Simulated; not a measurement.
Computed with an electronic-structure code, DFT PBE, scalar-relativistic, plane waves, PAW. All cells share a 420 eV cutoff and Γ-centred k meshes spaced at most about 0.3 Å⁻¹ (about 0.25 or finer for metals, 2π included). Spin is collinear in cells that carry moments; the others ran without spin or lost their moments.

Temperature and zero-point effects are left out.

**Question.** Which of these relaxed structures of ZrPdSe3 is the lowest in energy?
A. (no moments) Space group P4mm (No. 99), tetragonal, a = 4.085 Å, c = 7.001 Å. Zr has 4 Se at 2.77 Å and 4 Se at 3.07 Å; Pd has 5 Se at 2.51–2.58 Å; Se on a site of symmetry 2mm is surrounded by 2 Pd at 2.58 Å, 2 Zr at 2.77 Å and 4 Se at 2.89 Å; Se on a site of symmetry 4mm is surrounded by 1 Pd at 2.51 Å and 4 Zr at 3.07 Å.
B. (no moments) Space group Pm-3m (No. 221), cubic, a = 4.858 Å. Zr is surrounded by 12 Se at 3.44 Å; Pd is surrounded by 6 Se at 2.43 Å; around Se lie 2 Pd at 2.43 Å, 4 Zr at 3.44 Å and 8 Se at 3.44 Å.
C. (parallel moments up to 0.4 μB) Space group Pm-3m (No. 221), cubic, a = 5.179 Å. Around Zr lie 6 Se at 2.59 Å; Pd has 12 Se at 3.66 Å (long contacts); Se is surrounded by 2 Zr at 2.59 Å, 4 Pd at 3.66 Å and 8 Se at 3.66 Å.

**Answer.** A. The next of these, C, lies 0.44 eV/atom higher. Forms: A P4mm; C cubic perovskite type, Pm-3m; B cubic perovskite type, Pm-3m. Counting Se atoms around Pd and Zr (those within 1.25 times the shortest such distance or 1.15 times the sum of covalent radii; a plus sign parts nearer from farther groups; the shortest distance is added where it is long for a bond): A has Zr 4+4, Pd 5; C has Zr 6, Pd 12 from 3.7 Å; B has Zr 12, Pd 6. All come from invented guesses.

Another magnetic order may lie lower. Cells relaxed within their symmetry can be saddle points. Some structure types and database cells were kept out of the candidates from the start, so a known form may be missing.
